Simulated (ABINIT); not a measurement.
Write the native input for ABINIT 10.8.3 (patched build) that does the following.

```
Task                : single point
Functional          : PBE
Potentials or basis : JTH PAW PBE v2.0
Cutoff              : 707 eV
k mesh              : 10 × 10 × 10
Occupations         : fermi-dirac, width 0.05 eV
Spin                : no spin polarisation
Fine-grid cutoff    : 1306.15 eV
```

Crystal: CuO.

```
Cu O
1.0
     0.00000    2.32725    2.32725
     2.32725    0.00000    2.32725
     2.32725    2.32725    0.00000
Cu O
1 1
Direct
  0.00319 0.99960 0.00189
  0.24052 0.23968 0.27071
```

The cell comes from a database or a generator and needn't be the stable form of this composition.

The cell isn't the ideal one: atoms moved at random, drawn with an rms of 0.05 Å.

The input as run:

run.abi

```
pp_dirpath "./"
pseudos "Cu.GGA_PBE-JTH.xml, O.GGA_PBE-JTH.xml"

acell 6.2195277991 6.2195277991 6.2195277991
rprim
     0.0000000000     0.7071067812     0.7071067812
     0.7071067812     0.0000000000     0.7071067812
     0.7071067812     0.7071067812     0.0000000000
ntypat 2
znucl 29 8
natom 2
typat 1 2
xred
     0.0031940000    -0.0004050000     0.0018920000
     0.2405220000     0.2396770000     0.2707110000
chkprim 0
chksymtnons 0
tolsym 1.0e-6

ecut 26.0
pawecutdg 48.0
pawxcdev 0

kptopt 1
ngkpt 10 10 10
nshiftk 1
shiftk 0.0 0.0 0.0

ixc 11

nband 17
occopt 3
tsmear 0.00183747

nstep 100
tolvrs 1.0e-9

iomode 3
prtwf 0
prtden 0
prteig 0
prtebands 0
enunit 1
```

Potentials or basis: JTH PAW PBE v2.0.

Command:

```console
$ mpirun --bind-to none -np 4 abinit run.abi > log 2>&1
```

It gave:

The pressure is -9.6 GPa. The largest force is 0.157 eV/Å and the band gap on the k mesh is none (metal or under the smearing width). The valence electrons inside the program's atomic spheres are Cu 17.23; O 4.47.

Caveat: an odd number of electrons without spin polarisation forces a metal; a magnetic or distorted state may lie lower; the run has no spin polarisation; semilocal functionals often make such compounds metallic where correlation or magnetic order opens a gap, which also shifts bond lengths.

Wall time 96 s on 4 MPI ranks on Arm Neoverse V1, on a shared host, peak memory 0.64 GiB a rank.
